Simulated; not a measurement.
# BaO (rocksalt): a single-point run

Aim: a sound single-point run of BaO (rocksalt). The structure is shown as the input types it.

Method: DFT PBE, scalar-relativistic, plane waves, PAW.

**1. The starting structure**

Symmetry: Fm-3m, No. 225, cubic system. The conventional cell has a = 3.850 Å, b = 3.850 Å, c = 3.850 Å, α = 90.00°, β = 90.00°, γ = 90.00°. Ba (site symmetry m-3m) has 6 O at 1.93 Å in its first shell of neighbours. O (site symmetry m-3m) is surrounded by 6 Ba at 1.93 Å.

Structure file:

```cif
data_structure
_symmetry_space_group_name_H-M 'Fm-3m'
_symmetry_Int_Tables_number 225
_cell_length_a 3.8500
_cell_length_b 3.8500
_cell_length_c 3.8500
_cell_angle_alpha 90.000
_cell_angle_beta 90.000
_cell_angle_gamma 90.000
_cell_volume 57.07
loop_
_atom_site_label
_atom_site_type_symbol
_atom_site_symmetry_multiplicity
_atom_site_Wyckoff_symbol
_atom_site_fract_x
_atom_site_fract_y
_atom_site_fract_z
_atom_site_occupancy
Ba1 Ba 4 b 0.50000 0.00000 0.00000 1
O1 O 4 a 0.00000 0.00000 0.00000 1
```

**2. The run**

Input file input.yaml:

```yaml
crystal:
  lattice:
    - [0.0, 1.92500077, 1.92500077]
    - [1.92500077, 0.0, 1.92500077]
    - [1.92500077, 1.92500077, 0.0]
  atoms:
    - { symbol: Ba, position: [0.5, 0.5, 0.5] }
    - { symbol: O, position: [0.0, 0.0, 0.0] }
basis:
  ecutwfc: 420
  ecutrho_ratio: 4
kpoints:
  mp_grid: { grid: [8, 8, 8] }
hamiltonian:
  xc: pbe
scf:
  occupations: { method: gaussian, width: 0.05 }
  max_iter: 75
output:
  forces: true
  stress: true
```

Launch:

```sh
dft run input.yaml --threads 4 --pin off --max-ram 8192MiB --backend cpu --events-out ev --progress --plain --runs-dir out
```

The program printed, shortened:

```text
Warning: RAYON_NUM_THREADS=4 ignored (pool sized by the plan → 4); use --threads N
[...]
Pseudopotentials: kind: paw
Pseudopotential: Ba, paw, valence charge 10, recommended cutoff 420 eV (normal), Ba.paw
Pseudopotential: O, paw, valence charge 6, recommended cutoff 420 eV (normal), O.paw
Functional definition: PBE
[...]
Crystal: 2 atoms, lattice volume = 14.267 Å³
Basis set: ecut = 420 eV, 283 PW (Γ), exchange–correlation on 40×40×40 points (8 copies of the dense FFT grid, shifted against one another)
Bands: 12, of which v1, the nominal top of the filled ones, is band 8 counted from 1 (7 counted from 0)
Symmetry: 48 space group operations
Space group: Fm-3m (ITA 225), of the structure as read, at distance tolerance 2.4e-5 Å
k-points: 29 of 512
[...]
SCF iter   1: F=—  HF=-6495.027311 eV  |F-HF|=—  |Δ(HF+E_count)|=         —  Δρ=4.84e-2  dr2=2.32e-1  ethr=1.77e-3  ⟨swp⟩=9.1  Hψ=3284  notcnv=0
[...]
SCF iter   7: F=-6494.993993 eV  HF=-6494.993993 eV  |F-HF|=2.73e-12  |Δ(HF+E_count)|=   2.74e-9  Δρ=5.71e-7  dr2=2.38e-11  ethr=1.83e-10  ⟨swp⟩=2.9  Hψ=1326  notcnv=0
[...]
SCF converged after 7 iterations
Free energy (F): -6494.993993 eV
[...]
E sigma→0 (E₀):  -6494.992228 eV
Entropy (-TS):   -0.003529 eV (-1.765 meV/atom)
Fermi energy:    34.035166 eV
[...]
--- Forces (eV/Å), atoms counted from 1 ---
  atom   1  Ba     0.00000000    -0.00000000     0.00000000
  atom   2  O     -0.00000000    -0.00000000    -0.00000000
[...]
--- Stress (GPa, compression-positive) ---
      635.163680       0.000000       0.000000
        0.000000     635.163680       0.000000
        0.000000      -0.000000     635.163680
  P = ⅓ Tr σ = 635.1637 GPa (6351.637 kbar)
```

Wall time 0.42 s (4 threads of Arm Neoverse V1, shared host); peak memory 0.26 GiB.

**3. A second look at the input**

The program finished normally. It gives a pressure of 635 GPa, which is large; a structure far from rest gives such values too, whatever the setting.

The structure is squeezed far below its natural size. The shortest distance in the input is 1.93 Å, between atoms 1 (Ba) and 2 (O).

Fix: restore the intended size.

**4. Second run, to compare**

Other changes include scf.max_iter, output requests.

Input file input.yaml:

```yaml
crystal:
  lattice:
    - [0.0, 2.7500011019, 2.7500011019]
    - [2.7500011019, 0.0, 2.7500011019]
    - [2.7500011019, 2.7500011019, 0.0]
  atoms:
    - { symbol: Ba, position: [0.5, 0.5, 0.5] }
    - { symbol: O, position: [0.0, 0.0, 0.0] }
basis:
  ecutwfc: 420
  ecutrho_ratio: 4
kpoints:
  mp_grid: { grid: [8, 8, 8] }
hamiltonian:
  xc: pbe
scf:
  occupations: { method: gaussian, width: 0.05 }
output:
  forces: true
  stress: true
  eigenvalues: true
```

Launch:

```sh
dft run input.yaml --threads 4 --pin off --max-ram 8192MiB --backend cpu --events-out ev --progress --plain --runs-dir out
```

The main lines of its log:

```text
[...]
Basis set: ecut = 420 eV, 869 PW (Γ), exchange–correlation on 54×54×54 points (8 copies of the dense FFT grid, shifted against one another)
[...]
k-points: 29 of 512
[...]
SCF iter   1: F=—  HF=-6519.530544 eV  |F-HF|=—  |Δ(HF+E_count)|=         —  Δρ=5.95e-4  dr2=5.95e-5  ethr=1.77e-3  ⟨swp⟩=8.1  Hψ=2798  notcnv=0
preconditioner: auto → none  [insulator: Δε(μ)=1.952 eV  Ē_g=13.349 eV  σ=0.050 eV  W_gap=1.00  n_scr=14 (ndim 8)  ℏωp=21.5 eV  f_vac=0.000  D(μ)=0.00/eV (n_scr^D=0)  ε∞_Penn≈3.6]
SCF iter   2: F=—  HF=-6519.530908 eV  |F-HF|=—  |Δ(HF+E_count)|=   3.64e-4  Δρ=1.02e-3  dr2=5.30e-4  ethr=3.72e-7  ⟨swp⟩=2.2  Hψ=849  notcnv=0
[...]
SCF iter   6: F=—  HF=-6519.530906 eV  |F-HF|=—  |Δ(HF+E_count)|=   2.96e-6  Δρ=7.11e-5  dr2=2.62e-6  ethr=1.02e-8  ⟨swp⟩=2.0  Hψ=547  notcnv=0
SCF iter   7: F=-6519.530905 eV  HF=-6519.530905 eV  |F-HF|=3.95e-8  |Δ(HF+E_count)|=   5.34e-7  Δρ=9.44e-6  dr2=4.44e-8  ethr=6.25e-10  ⟨swp⟩=3.4  Hψ=1401  notcnv=0
[...]
SCF converged after 7 iterations
Free energy (F): -6519.530905 eV
[...]
E sigma→0 (E₀):  -6519.530905 eV
Fermi energy:    9.867184 eV
[...]
  P = ⅓ Tr σ = 3.0203 GPa (30.203 kbar)
[...]
```

Run time: 1.1 s. Hardware: 4 threads of Arm Neoverse V1, shared host; peak memory 0.3 GiB.

| run | ending | energy change | pressure (GPa) | gap (eV) | force (eV/Å) | cycles | time |
| --- | --- | --- | --- | --- | --- | --- | --- |
| first try | converged | +12.27 eV/atom | 635.2 | 0.00 | 0.00 | 7 | 0.42 s |
| second try | converged | 0 | 3.0 | 1.97 | 0.00 | 7 | 1.1 s |

**5. Summary of results**

| quantity | value |
| --- | --- |
| first try | converged, 7 SCF cycles |
| fault in the input | structure squeezed |
| second try | converged, 7 SCF cycles |
| energy (zero set by the potentials) | -6519.5309 eV |
| pressure | 3.02 GPa |
| gap on the mesh | 1.97 eV |
| largest force | 0.000 eV/Å |

What this shows: Both runs converge, but the first lies +12.27 eV/atom from the second; in the second, the pressure goes from 635.2 to 3.0 GPa, a gap of 1.97 eV opens on the mesh. Only the second answers the question as it was meant. The gap of the reference lacks spin-orbit coupling, though the cell holds Ba.

The gaps are Kohn-Sham values of a semilocal functional, not quasiparticle or optical gaps. Such gaps usually fall short of the measured ones.
